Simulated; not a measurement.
**CaZn3S4 (ordering on rocksalt): the band gap by level of theory**

All numbers come from an electronic-structure code. Note: simulated data, non-magnetic, for a generated structure that need not be the stable one.

The cell is CaZn3S4 as one 8-atom ordering (I4/mmm) on the rocksalt lattice; cell and atoms were relaxed with r2SCAN. It is tetragonal, I4/mmm (No. 139); a = 5.357 Å, c = 10.115 Å in the conventional setting, 18.14 Å³ an atom. Around Ca lie 6 S at 2.68–2.72 Å; around S lie 5 Zn at 2.34–2.69 Å and 1 Ca at 2.72 Å; around Zn lie 6 S at 2.53–2.69 Å; around S lie 4 Zn at 2.53–2.68 Å and 2 Ca at 2.68 Å; around Zn lie 6 S at 2.34–2.68 Å.

```
Ca S Zn
1.0
    -2.67840    2.67840    5.05745
     2.67840   -2.67840    5.05745
     2.67840    2.67840   -5.05745
Ca S Zn
1 4 3
Cartesian
  0.0000 0.0000 0.0000
  0.0000 0.0000 7.3939
  2.6784 0.0000 0.0000
  0.0000 0.0000 2.7210
  0.0000 2.6784 0.0000
  2.6784 0.0000 2.5287
  0.0000 0.0000 5.0575
  0.0000 2.6784 2.5287
```

Relaxed lattice by functional, symmetry kept:
```json
{"functional": "PBE", "k mesh": "6×6×6", "a (Å)": "5.396", "c (Å)": "10.188", "volume (Å³/atom)": "18.54"}
{"functional": "r2SCAN", "k mesh": "6×6×6", "a (Å)": "5.357", "c (Å)": "10.115", "volume (Å³/atom)": "18.14"}
```

Gaps on the r2SCAN cell, each the least over its mesh and the special points:
```
 level  k mesh             gap (eV)      kind  edges  least direct gap (eV)
   PBE   6×6×6  none (overlap 0.26)         –      –                      –
r2SCAN   6×6×6                 0.18  indirect  X → M                   1.00
 HSE06   4×4×4                 0.74  indirect  X → M                   1.57
```
All runs use a smearing of 0.02 eV.
Wave cutoffs: 420 eV, 500 eV (r2SCAN).

With HSE06 the valence top lies at X and the conduction bottom at M, 0.74 eV higher; the smallest vertical gap, at Γ, is 1.57 eV. With r2SCAN, at Γ the top three valence levels group as 2+1 from the top, spread over 582 meV.

The levels disagree on the kind of gap: indirect with r2SCAN, HSE06; no gap with PBE.

Overlapping bands make a metal at that level, for which these meshes are coarse; small forces, stresses and energy differences are uncertain. A small overlap in a semilocal functional can be an artefact that a hybrid or GW lifts.

The meshes of the hybrids are coarse, so their gaps aren't converged to the digits shown.

The splittings at Γ are without spin-orbit coupling, which regroups them where it is of like size or larger.
